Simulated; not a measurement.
## N started at a second open point in wurtzite AlN, 97 atoms, charge 0

All numbers come from an electronic-structure code (PAW, plane waves, no spin–orbit coupling) at the single k point (¼, ¼, ¼) without its symmetry partners. The atoms were relaxed with PBEsol in a fixed cell; other functionals are single points on those atoms unless said otherwise. The valence top and gap of the host come from its small cell on a dense mesh, with the band extrema sought between the mesh points, lined up by the mean potential, PBEsol gap 4.09 eV, HSE06 gap 5.54 eV.

Cell: a = 9.341 Å, b = 10.787 Å, c = 9.967 Å, α = 90.00°, β = 90.00°, γ = 90.00°.

Nearest atoms after relaxation, from the placed atom (for vacancies from the middle of the vacant sites): N at 1.37 Å, Al at 1.84 Å, Al at 1.86 Å, Al at 2.20 Å, Al at 2.34 Å, N at 2.58 Å, N at 2.62 Å, N at 2.83 Å.

Chemical potentials μ are those of reference phases of the elements at zero temperature by the same functional (the usual solids, diamond for C, grey Sn, and the molecules H2, N2, O2, F2, Cl2, Br2 and S8).

| functional | E(defect) − E(host) − Σ nμ + q·E_VBM (eV) | monopole (eV) | alignment (eV) | formation energy at E_F = VBM (eV) | moment (μB) | wall time, shared host |
| --- | --- | --- | --- | --- | --- | --- |
| PBEsol | 4.56 | 0.00 | 0.00 | 4.56 | 1.0 | 28 s on NVIDIA H100 (relaxation) |
| HSE06 | 4.87 | 0.00 | 0.00 | 4.87 | 1.0 | 73 s on NVIDIA H100 |

HSE06 one-electron levels near the gap (the ten most localised at most), from the host's valence top:

| level (eV) | spin | filling | atoms sharing it | element of the atom with most weight |
| --- | --- | --- | --- | --- |
| -0.30 | down | 1.00 | 56.0 | spread |
| -0.21 | up | 1.00 | 54.3 | spread |
| -0.19 | down | 1.00 | 52.7 | spread |
| 0.64 | up | 1.00 | 4.9 | N |
| 1.04 | up | 1.00 | 4.5 | N |
| 1.25 | down | 1.00 | 4.5 | N |
| 3.55 | down | 0.00 | 3.4 | N |

All elements are taken at their own reference at once; growth conditions shift these energies, within the limits that competing phases set.

One k point and a cell of this size can leave errors of several tenths of an eV in such numbers.
